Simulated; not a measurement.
The elements of this relaxed trial crystal are hidden behind letters.

```
lattice vectors (Å)
   6.4350    0.0000    0.0000
  -3.2175    5.5729    0.0000
   0.0000    0.0000    6.1184
fractional positions
X 0.6600 0.0000 0.0054
X 0.3400 0.3400 0.0054
X 0.0000 0.6600 0.0054
X 0.6667 0.3333 0.5046
X 0.3333 0.6667 0.5046
Z 0.0000 0.0000 0.5076
Q 0.6418 0.0000 0.3729
Q 0.3582 0.3582 0.3729
Q 0.0000 0.6418 0.3729
Q 0.0000 0.0000 0.9081
Q 0.6667 0.3333 0.8750
Q 0.3333 0.6667 0.8750
```

Computed with an electronic-structure code, DFT PBE, scalar-relativistic, plane waves, PAW. Plane waves to 420 eV, a 6×6×4 mesh through Γ for the 12-atom cell and 0.02 eV Gaussian smearing; no spin polarisation.

| Item | Value |
| --- | --- |
| Space group | P31m (No. 157) |
| Conventional cell | a = 6.435 Å, c = 6.118 Å |
| Volume per atom | 18.28 Å³ |
| Density | 4.42 g/cm³ |
| Energy over the elements | −0.766 eV/atom |
| Gap on the 6×6×4 mesh of the 12-atom cell | 2.97 eV |

Energies are uncorrected and count from the elements' standard states at the same level.

**Question.** X is an s-block element of period 2, Z is a d-block element of period 4 and Q is a p-block element of period 4. Which elements are they?

**Answer.** X = Be, Z = Zn, Q = Se, so the formula is Be5ZnSe6. Density times volume gives a mean mass of 4.42 × 18.28/1.6605 = 48.7 u per atom, and this set has 48.7 u. Be on a site of symmetry m is surrounded by 4 Se at 2.25–2.27 Å; Zn is surrounded by 4 Se at 2.45 Å; Se on a site of symmetry m has 3 Be at 2.22–2.25 Å and 1 Zn at 2.45 Å; 3 more sites not described. Other sets within the hints have nearly the same mass, so mass alone doesn't settle it; this one was computed.

Kohn–Sham gaps at this level usually fall short of measured ones. A structure relaxed within its symmetry needn't be a true minimum.

Wall times with 12 atoms in the input, where recorded: PBE single point, 11 s; PBE cell relaxation (2 runs), 67 s to 2 min each. They ran on one thread of Arm Neoverse V2. Launch command: `dft run input.yaml --threads 1 --pin off --max-ram 2560MiB --backend cpu --events-out ev --progress --plain --runs-dir out`. Each time covers all that its run computed. The hosts were shared with other jobs. The program was a development build.
